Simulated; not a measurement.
Input and output of a single-point calculation on wurtzite CdTe (PBE). The cell was relaxed with r2SCAN and then strained (epitaxial -3.0 % in the xy plane, free normal strain +2.30 %), with the atoms relaxed again with r2SCAN; k points keep the names of the unstrained zone.

Input file:
```yaml
crystal:
  lattice:
    - [4.4950851369, 0.0, 0.0]
    - [-2.2475425685, 3.8928579207, 0.0]
    - [0.0, 0.0, 7.7709696803]
  atoms:
    - { symbol: Cd, position: [0.3333333333, 0.6666666667, 0.0057345994] }
    - { symbol: Cd, position: [0.6666666667, 0.3333333333, 0.5057345994] }
    - { symbol: Te, position: [0.3333333333, 0.6666666667, 0.3692654006] }
    - { symbol: Te, position: [0.6666666667, 0.3333333333, 0.8692654006] }
kpoints:
  mp_grid: { grid: [6, 6, 4] }
  band_path:
    path:
      - [0.0, 0.0, 0.0]
      - [0.5, 0.0, 0.0]
      - [0.3333333333, 0.3333333333, 0.0]
      - [0.0, 0.0, 0.5]
      - [0.5, 0.0, 0.5]
      - [0.3333333333, 0.3333333333, 0.5]
    npoints: 1
hamiltonian:
  xc: pbe
scf:
  occupations: { method: fermi_dirac, width: 0.02 }
  n_extra_bands: 5
output:
  forces: true
  stress: true
  eigenvalues: true
  write_density: true
  write_potential: true
  elf: true
  volumetric_format: npy
```

Command: `dft run input.yaml --threads 2 --pin off --max-ram 29491MiB --backend cpu --events-out ev --progress --plain --runs-dir out`. It took 5.1 s on 2 threads of AMD EPYC 7R13 Processor (Zen 3), with other jobs on the host; peak host memory 0.44 GiB.

Abridged output:
```
Functional definition: PBE
Crystal: 4 atoms, lattice volume = 135.982 Å³
Basis set: ecut = 420 eV, 2635 PW (Γ)
Bands: 41, of which v1, the nominal top of the filled ones, is band 36 counted from 1 (35 counted from 0)
Symmetry: 12 space group operations
Space group: P63mc (ITA 186)
k-points: 21 of 144 (time reversal used)
preconditioner: auto → Resta (q_TF=auto, 2.454 Å⁻¹)  ε∞=4.4  [insulator: Δε(μ)=0.629 eV  σ=0.020 eV  ℏωp=19.1 eV]
Free energy (F): -30470.557826 eV
Fermi energy:    7.924665 eV
--- Forces (eV/Å), atoms counted from 1 ---
  atom   1  Cd      0.00000      0.00000      0.00623
  atom   2  Cd      0.00000      0.00000      0.00623
  atom   3  Te      0.00000      0.00000    -0.00625
  atom   4  Te      0.00000      0.00000    -0.00625
--- Stress (GPa, compression-positive) ---
        3.248183       0.000000       0.000000
        0.000000       3.248183       0.000000
        0.000000       0.000000       1.131954
  P = ⅓ Tr σ = 2.5428 GPa (25.428 kbar)
```

Levels at the listed points, from bands.tsv (eV from the Fermi energy, bands near the gap, counted from 0):
```tsv
# k_distance	band_31	band_32	band_33	band_34	band_35	band_36	band_37	band_38	band_39
# fermi_ev = 7.924665
# [0, 0, 0] at k_distance = 0.000000
# [0.5, 0, 0] at k_distance = 0.807014
# [0.3333333333, 0.3333333333, 0] at k_distance = 1.272944
# [0, 0, 0.5] at k_distance = 2.288720
# [0.5, 0, 0.5] at k_distance = 3.095734
# [0.3333333333, 0.3333333333, 0.5] at k_distance = 3.561664
# levels_relative_to = fermi_ev
0.000	-1.055	-1.055	-0.717	-0.332	-0.332	0.318	1.646	4.065	4.310
0.807	-4.227	-3.194	-2.138	-1.952	-1.138	2.131	2.239	3.476	4.712
1.273	-4.401	-3.394	-2.435	-2.435	-2.213	2.698	3.609	3.609	5.783
2.289	-3.382	-0.719	-0.719	-0.719	-0.719	1.852	1.852	4.693	4.693
3.096	-4.745	-2.037	-2.037	-1.689	-1.689	1.702	1.702	3.443	3.443
3.562	-4.651	-2.880	-2.880	-1.768	-1.768	2.265	2.265	4.328	4.328
```
In order the rows are Γ, M, K, A, L, H.

Planar averages along the third cell vector, from rho_z.tsv and v_z.tsv (valence density with its augmentation; electrostatic potential energy of an electron, of which only differences have a meaning):
```csv
z (Å),ρ (e/Å³),v_es (eV)
0.00,1.273,3.35
0.29,0.984,4.96
0.72,0.235,7.76
1.01,0.086,9.81
1.30,0.060,10.87
1.73,0.087,10.50
2.01,0.140,8.55
2.30,0.299,7.28
2.59,0.674,8.18
3.02,0.885,7.35
3.31,0.719,3.78
3.60,0.948,2.15
4.03,1.208,4.17
4.32,0.688,5.81
4.61,0.235,7.76
5.04,0.067,10.50
5.32,0.063,11.00
5.61,0.087,10.50
5.90,0.140,8.55
6.33,0.470,7.56
6.62,0.844,8.67
6.91,0.885,7.35
7.34,0.770,2.55
7.63,1.160,2.53
```

With PBE the gap is 0.65 eV and direct, at Γ. Edges are sought over the mesh and the listed points. The mean pressure at these positions is +2.54 GPa, compression counted positive.

No spin polarisation. The prototype was imposed, so other structures may be more stable.

Spin-orbit coupling is left out, which matters wherever the heavy atoms make up the band edges.
